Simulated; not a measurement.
A crystal relaxed with r2SCAN has space group P1 (No. 1) and a = 5.121 Å, b = 5.163 Å, c = 5.425 Å, α = 96.9°, β = 90.3°, γ = 91.9°.

| atom | site | x | y | z |
| --- | --- | --- | --- | --- |
| Zr | 1a | 0.5370 | 0.2650 | 0.7149 |
| Zr | 1a | 0.0355 | 0.7211 | 0.7816 |
| Zr | 1a | 0.4713 | 0.7269 | 0.2887 |
| Sn | 1a | 0.9836 | 0.2524 | 0.1891 |
| Xx | 1a | 0.2626 | 0.4538 | 0.9646 |
| Xx | 1a | 0.7122 | 0.5778 | 0.5717 |
| Xx | 1a | 0.7632 | 0.5391 | 0.0581 |
| Xx | 1a | 0.2153 | 0.4533 | 0.4615 |
| Xx | 1a | 0.7011 | 0.0749 | 0.3729 |
| Xx | 1a | 0.2109 | 0.9389 | 0.1152 |
| Xx | 1a | 0.2979 | 0.9427 | 0.6137 |
| Xx | 1a | 0.8093 | 0.0542 | 0.8681 |

r2SCAN gives an indirect gap of 4.06 eV, from k = (0.271, 0, 0.052) to Z; the least direct gap is 4.07 eV at Z. Least and direct gap differ so little that the kind isn't settled. The HSE06 gap is indirect, 5.12 eV (k = (0.271, 0, 0.052) to Z), below the direct gap of 5.14 eV at Z. Least and direct gap differ so little that the kind isn't settled. Meshes: r2SCAN 6×6×6, HSE06 4×4×4. r2SCAN's ε∞ is 4.8 along x and y, 4.5 along z.

Task: Which element is Xx?
A. Se
B. S
C. Te
D. O

Result: D. Xx is O: a 12-atom cell of Zr₃SnO₈ built on monoclinic HfO2 (relaxed group P1). Zr is surrounded by 7 O at 2.03–2.46 Å; Zr is surrounded by 7 O at 2.03–2.31 Å; Zr is surrounded by 7 O at 2.05–2.35 Å; Sn is surrounded by 6 O at 2.02–2.20 Å; O is surrounded by 3 Zr at 2.13–2.35 Å and 1 Sn at 2.20 Å; O is surrounded by 3 Zr at 2.06–2.19 Å; O is surrounded by 1 Sn at 2.08 Å and 3 Zr at 2.14–2.46 Å; O is surrounded by 1 Sn at 2.05 Å and 3 Zr at 2.19–2.44 Å (further sites aren't listed).

The cell comes from a prototype generator: it can be a known phase or a hypothetical one. Spin polarisation is off.

No spin-orbit coupling is included; it can move band edges with weight on the heavy atoms by tenths of an eV.

Where an edge lies off the special points, it is a point of the mesh or the k point where a search put PBE's edge or least direct gap, reused for the other functionals, whose own edges may lie a little apart.

Coordinates of k points refer to the reciprocal vectors of the primitive cell of the runs.

The meshes of the hybrids are coarse, so their gaps aren't converged to the digits shown.

For a response run the program warns that the ground state's bands aren't all converged, so ε∞ carries an extra error.

Timing: 7 timed runs behind this (inputs of 12 atoms) needed 8.4 s to 2.6 min of wall time each (median 70 s), on one NVIDIA H100 GPU, with 2 threads of AMD EPYC 7R13 (Zen 3). Of these: PBE band structure, 8.4 s; r2SCAN single point, 14 s; r2SCAN relaxation, 37 s; HSE06 single point, 1.7 min; PBE relaxation, 2.6 min. Each time covers all that its run computed. The hosts were shared, and the program was a development build.
